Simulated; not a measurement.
The elements of this relaxed trial crystal are hidden behind letters.

```
lattice vectors (Å)
   2.6455    0.0000    0.0000
  -1.3228    2.2911    0.0000
   0.0000    0.0000    8.2102
fractional positions
X 0.3333 0.6667 0.5000
X 0.6667 0.3333 0.2634
X 0.6667 0.3333 0.7366
Z 0.3333 0.6667 0.0000
```

All numbers below come from an electronic-structure code, DFT PBE, scalar-relativistic, plane waves, PAW. Cutoff 420 eV, Γ-centred 18×18×6 mesh (4-atom cell), Gaussian smearing of 0.10 eV, collinear spin.

| Quantity | Value |
| --- | --- |
| Space group | P-6m2 (No. 187) |
| Conventional cell | a = 2.646 Å, c = 8.210 Å |
| Volume per atom | 12.44 Å³ |
| Density | 12.03 g/cm³ |
| Energy over the elements | +0.21 eV/atom |
| Gap on the 18×18×6 mesh of the 4-atom cell | 0 eV (a metal) |
| Net moment per atom | 1.01 μB |

Energies are uncorrected and count from the elements' standard states at the same level.

Task: X is a d-block element of period 4 and Z is a d-block element of period 6. Which elements are they?

Result: X = Co, Z = W, so the formula is Co3W. Density times volume gives a mean mass of 12.03 × 12.44/1.6605 = 90.1 u per atom, and this set has 90.2 u. Around Co on a site of symmetry -6m2 lie 6 Co at 2.47 Å and 6 Co at 2.65 Å; Co on a site of symmetry 3m has 3 Co at 2.47 Å, 6 Co at 2.65 Å and 3 W at 2.65 Å; W has 6 W at 2.65 Å and 6 Co at 2.65 Å. Other sets within the hints have nearly the same mass, so mass alone doesn't settle it; this one was computed.

Spin–orbit coupling, which can matter for W, is left out. Another magnetic order may lie lower. Symmetry constrained the relaxation, so the result can be a saddle point.

Wall times with 4 atoms in the input, where recorded: PBE single point, 54 s; PBE cell relaxation (2 runs), 62 s to 3.3 min each. They ran on 4 threads of Intel Xeon at 2.5 GHz (Skylake/Cascade Lake). Launch command: `dft run input.yaml --threads 4 --pin off --max-ram 8192MiB --backend cpu --events-out ev --progress --plain --runs-dir out`. The times give a sense of scale, and aren't a controlled comparison. The hosts were shared, so the times are rough. The program was a development build.
